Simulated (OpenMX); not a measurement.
GaF:

```
Ga F
1.0
     0.00000    2.57696    2.57696
     2.57696    0.00000    2.57696
     2.57696    2.57696    0.00000
Ga F
1 1
Direct
  0.25000 0.25000 0.25000
  0.00000 0.00000 0.00000
```

The cell was built by a generator and needn't be a form met in nature.

Base run:

| Property | Result |
| --- | --- |
| Program | OpenMX 3.8.5 |
| Functional | PBE |
| Dispersion | D3 |
| Potentials or basis | OpenMX 2013 PBE set, Ga7.0-s3p2d2, F6.0-s2p2d1, grid cutoff 500 Ry |
| k mesh | 7 × 7 × 7 |
| Occupations | fermi-dirac, width 0.05 eV |
| Spin | no spin polarisation |

Its results: band gap on the k mesh 1.18 eV, direct; pressure 15.5 GPa.

Q: The run is repeated on the same cell with these changes: dispersion from D3 to none. What comes out?

A: Band gap on the k mesh 1.18 eV, direct; pressure 16.4 GPa.

Dispersion adds attraction, which lowers the pressure at fixed volume and, as a term added to the energy, leaves the levels alone.

Caveats: an odd mesh through Γ misses points on the zone boundary, where band edges often lie; the basis of atomic orbitals isn't converged, which shifts pressures, moduli and gaps.

Wall time of the runs with 2 atoms in the input: PBE single point, 54 s; PBE+D3 single point, 56 s. They ran on one thread of AMD EPYC 9R45 (Zen 5). The times give a sense of scale, and aren't a controlled comparison. The hosts were shared with other jobs.
